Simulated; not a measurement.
**KCl: a single-point run**

Wanted: a converged single-point run for KCl, and a check of what comes out. The structure is shown as the input types it. The cell is built on a prototype (CsCl type) and needn't be the phase found in nature.

Method: density functional or hybrid calculation with the settings of its input, plane waves (as first typed).

3 further runs of the same task are left out: 3 that didn't finish.

## Step 1: Starting point

The structure is cubic, space group Pm-3m (No. 221). The conventional cell has a = 3.771 Å, b = 3.771 Å, c = 3.771 Å, α = 90.00°, β = 90.00°, γ = 90.00°. K (site symmetry m-3m) has 8 Cl at 3.27 Å as nearest neighbours. Cl (site symmetry m-3m) has 8 K at 3.27 Å as nearest neighbours.

As a file:

```
K Cl
1.0
     3.77117    0.00000    0.00000
     0.00000    3.77117    0.00000
     0.00000    0.00000    3.77117
K Cl
1 1
Direct
  0.00000 0.00000 0.00000
  0.50000 0.50000 0.50000
```

## Step 2: The calculation

The input, input.yaml:

```yaml
crystal:
  lattice:
    - [3.7711682906, 0.0, 0.0]
    - [0.0, 3.7711682906, 0.0]
    - [0.0, 0.0, 3.7711682906]
  atoms:
    - { symbol: K, position: [0.0, 0.0, 0.0] }
    - { symbol: Cl, position: [0.5, 0.5, 0.5] }
kpoints:
  mp_grid: { grid: [6, 6, 6] }
hamiltonian:
  xc: pbe
scf:
  occupations: { method: fixed }
  n_extra_bands: 4
  max_iter: 63
output:
  forces: true
  stress: true
  eigenvalues: true
basis:
  ecutwfc: 120
```

On the command line:

```sh
dft run input.yaml --threads 4 --pin off --max-ram 3686MiB --backend cpu --events-out ev --progress --plain --runs-dir out
```

What happens when this is run?

This run ends as converged, with warnings (cutoff below recommended). Its log warns: «basis.ecutwfc = 120 eV is below the records' recommended 420 eV ...»

In the input, basis.ecutwfc is 120. The basis cutoff is far too low: the plane waves can't represent the orbitals near the cores. The potentials' recommended cutoff is 420 eV.

To check: delete basis.ecutwfc (the default then holds).

Run times: of two timed runs behind this (inputs of 2 atoms), the shorter took 1.4 s of wall time and the longer 1.5 s, on 4 threads (processor not recorded). Of these: PBE single point, 1.5 s. The program was a development build.
